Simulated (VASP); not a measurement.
# PbS: screened Coulomb integrals of an active space by constrained RPA

PbS, molecule in box, 2 atoms in the cell. PBE, constrained RPA for the effective Coulomb interaction; PAW potentials S_GW, Pb_d_GW (PBE set).

Room added around the molecule (Å): 8; Target states: HOMO-1 to LUMO+1; Empty bands asked for: 198; Cutoff of the response function (eV): 80.

## Input

INCAR.step1:
```
SYSTEM = PbS
ENCUT = 350 ; PREC = Accurate
ISMEAR = -1 ; SIGMA = 0.02
LASPH = .TRUE. ; EDIFF = 1E-7
GGA = PE ; ALGO = Normal
NELM = 150 ; LWAVE = .TRUE.
LCHARG = .FALSE.
```

INCAR.step2, as INCAR.step1 but for:
```
- NELM = 150
+ NELM = 40
+ NELMIN = 12
+ NBANDS = 209
+ LOPTICS = .TRUE.
```

INCAR.step3:
```
ALGO = CRPA
ENCUT = 350
ENCUTGW = 80
GGA = PE
ISMEAR = -1
LASPH = T
LCHARG = F
LOCALIZED_BASIS = BLOCH
LWAVE = F
NBANDS = 212
NCRPA_BANDS = 10 11 12 13
NTARGET_STATES = 10 11 12 13
PREC = Accurate
PRECFOCK = Fast
SIGMA = 0.02
```

KPOINTS:
```
k-points
0
Gamma
  1 1 1
```

POSCAR:
```
PbS
1.0
    8.0000000000      0.0000000000      0.0000000000
    0.0000000000      8.0000000000      0.0000000000
    0.0000000000      0.0000000000     10.2900000000
S Pb
1 1
Direct
    0.5000000000      0.5000000000      0.3888793500
    0.5000000000      0.5000000000      0.6111206500
```

Commands (each step's output is kept before the next begins):
```
cat potpaw_PBE.64/S_GW/POTCAR potpaw_PBE.64/Pb_d_GW/POTCAR > POTCAR
cp INCAR.step1 INCAR
mpirun -np 4 vasp_std > vasp.out
cp INCAR.step2 INCAR
mpirun -np 4 vasp_std > vasp.out
cp INCAR.step3 INCAR
mpirun -np 4 vasp_std > vasp.out
```

## Result

- Screened Coulomb integral, mean over all pairs of target states (eV): 6.20
- Bare Coulomb integral, mean over all pairs (eV): 7.82

Target levels:

| Band | Energy (eV) | Occupation |
|---|---|---|
| 10 | -5.40 | 1.00 |
| 11 | -5.40 | 1.00 |
| 12 | -2.42 | 0.00 |
| 13 | -2.42 | 0.00 |

Screened density-density integrals (eV):

| Band | 10 | 11 | 12 | 13 |
|---|---|---|---|---|
| 10 | 7.20 | 7.11 | 5.77 | 5.72 |
| 11 | 7.11 | 7.20 | 5.72 | 5.77 |
| 12 | 5.77 | 5.72 | 6.24 | 6.06 |
| 13 | 5.72 | 5.77 | 6.06 | 6.24 |

Screened exchange integrals (eV):

| Band | 10 | 11 | 12 | 13 |
|---|---|---|---|---|
| 10 | 7.20 | 0.73 | 0.40 | 0.66 |
| 11 | 0.73 | 7.20 | 0.66 | 0.40 |
| 12 | 0.40 | 0.66 | 6.24 | 0.52 |
| 13 | 0.66 | 0.40 | 0.52 | 6.24 |

Bare density-density integrals (eV):

| Band | 10 | 11 | 12 | 13 |
|---|---|---|---|---|
| 10 | 9.97 | 9.86 | 7.03 | 6.96 |
| 11 | 9.86 | 9.97 | 6.96 | 7.03 |
| 12 | 7.03 | 6.96 | 7.47 | 7.25 |
| 13 | 6.96 | 7.03 | 7.25 | 7.47 |

Limits: bands 10 and 11 have equal energies; bands 12 and 13 have equal energies, and equal levels are mixed arbitrarily, so single integrals with them aren't fixed.

VASP 6.6.1 took 77 s on 4 cores (Intel Xeon Platinum 8259CL @ 2.50GHz (Skylake/Cascade Lake)), a shared host.
